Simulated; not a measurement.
Method: DFT PBE, scalar-relativistic, plane waves, PAW. All cells share a 420 eV cutoff and Γ-centred k meshes spaced at most about 0.3 Å⁻¹ (about 0.25 or finer for metals, 2π included). No spin polarisation.

Temperature and zero-point effects are left out.

Two forms of Sc3S5 were relaxed alike.

A.

```yaml
crystal:
  lattice:
    - [1.87011, 1.07971, 15.73546]
    - [-1.87011, 1.07971, 15.73546]
    - [0.00000, -2.15942, 15.73546]
  atoms:
    - { symbol: Sc, position: [0.29729, 0.29729, 0.29729] }
    - { symbol: Sc, position: [0.70271, 0.70271, 0.70271] }
    - { symbol: Sc, position: [0.50000, 0.50000, 0.50000] }
    - { symbol: S, position: [0.60486, 0.60486, 0.60486] }
    - { symbol: S, position: [0.39514, 0.39514, 0.39514] }
    - { symbol: S, position: [0.00000, 0.00000, 0.00000] }
    - { symbol: S, position: [0.19553, 0.19553, 0.19553] }
    - { symbol: S, position: [0.80447, 0.80447, 0.80447] }
```

B.

```yaml
crystal:
  lattice:
    - [5.85653, -2.56065, 0.00000]
    - [5.85653, 2.56065, 0.00000]
    - [-5.48919, 0.00000, 5.93188]
  atoms:
    - { symbol: Sc, position: [0.00000, 0.00000, 0.00000] }
    - { symbol: Sc, position: [0.19521, 0.19521, 0.60675] }
    - { symbol: Sc, position: [0.80479, 0.80479, 0.39325] }
    - { symbol: S, position: [0.28179, 0.28179, 0.38081] }
    - { symbol: S, position: [0.71821, 0.71821, 0.61919] }
    - { symbol: S, position: [0.92148, 0.92148, 0.22438] }
    - { symbol: S, position: [0.07852, 0.07852, 0.77562] }
    - { symbol: S, position: [0.50000, 0.50000, 0.00000] }
```

Task: Which would you expect to be lower, and how large is the difference?

Result: They are level within the accuracy (5 meV/atom apart, with B the lower in these runs). A has space group R-3m (No. 166), 23.8 Å³/atom and no gap on its mesh; B has space group C2/m (No. 12), 22.2 Å³/atom and no gap. Counting S atoms around Sc (those within 1.25 times the shortest such distance or 1.15 times the sum of covalent radii, 1.27 where that leaves under three; a plus sign parts nearer from farther groups; a slash parts the counts of unlike sites), A has Sc 3+3/6 and B has Sc 6. Both come from invented guesses. The lowest form computed isn't among them: it has space group Cmcm (No. 63), 23.3 Å³/atom and lies 34 meV/atom below the best shown.

For metals, differences of a few meV/atom aren't resolved. No dispersion correction is applied, so the spacing and binding between layers, chains or molecules are poorly described (R-3m), and this can change margins and order among such cells. In R-3m, C2/m an odd number of electrons in the primitive cell allows no gap without spin; a larger cell or a magnetic state could open one. A magnetic state wasn't ruled out in cells without spin, among them R-3m, C2/m. Cells relaxed within their symmetry can be saddle points. Some types were kept out of the candidates beforehand, so the set may lack a known form.
